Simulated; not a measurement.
Computed with DFT PBE, scalar-relativistic, plane waves, PAW. Settings: cutoff 420 eV, Γ-centred meshes spaced at most about 0.3 Å⁻¹, and about 0.25 Å⁻¹ or finer for metals (2π included), Gaussian smearing. No spin polarisation.

Each guess is relaxed in cell and atoms at zero pressure, on a coarse mesh first where it starts far from rest and then on a converged one. The steps can't lower the symmetry of the start, but it can rise. Energies are static (0 K, no zero-point motion).

Two unrelaxed guesses for Zr3Sb4:

A.

```
Zr Sb
1.0
     5.72516    0.00000    0.00000
     0.00000    5.72516    0.00000
     0.00000    0.00000    5.72516
Zr Sb
3 4
Cartesian
  0.0000 0.0000 2.8626
  2.8626 0.0000 0.0000
  0.0000 2.8626 0.0000
  1.6276 4.0976 1.6276
  4.0976 1.6276 1.6276
  1.6276 1.6276 4.0976
  4.0976 4.0976 4.0976
```

B.

```
Zr Sb
1.0
     4.08347    0.00000    0.00000
     0.00000    4.08347    0.00000
     0.00000    0.00000   11.54979
Zr Sb
3 4
Direct
  0.00000 0.00000 0.75000
  0.50000 0.50000 0.50000
  0.00000 0.00000 0.25000
  0.50000 0.00000 0.62500
  0.00000 0.50000 0.37500
  0.50000 0.00000 0.12500
  0.00000 0.50000 0.87500
```

Question: Do they relax into the same structure? If not, which is lower?

Answer: No. B ends lower, by 152 meV/atom. A: P-43m at 26.8 Å³/atom → P-43m at 35.6 Å³/atom; B: P-4m2 at 27.5 Å³/atom → P-4m2 at 32.5 Å³/atom. Counting Sb atoms around Zr (those within 1.25 times the shortest such distance or 1.15 times the sum of covalent radii; a slash parts the counts of unlike sites), the end of A has Zr 4 and the end of B has Zr 4/6. End of A. Conventional cell: a = 6.290 Å. Zr has 4 Sb at 2.82 Å; Sb has 3 Zr at 2.82 Å. End of B. Conventional cell: a = 4.624 Å, c = 10.642 Å. Around Zr on a site of symmetry 2mm lie 6 Sb at 2.87–3.00 Å and 1 Zr at 3.57 Å; Zr on a site of symmetry -4m2 has 4 Sb at 2.82 Å; around Sb on its first site lie 2 Zr at 2.82 Å and 2 Zr at 3.00 Å; 1 more site not described.

Ends held by symmetry can be saddle points. These runs have no spin–orbit coupling, which can matter for Sb.
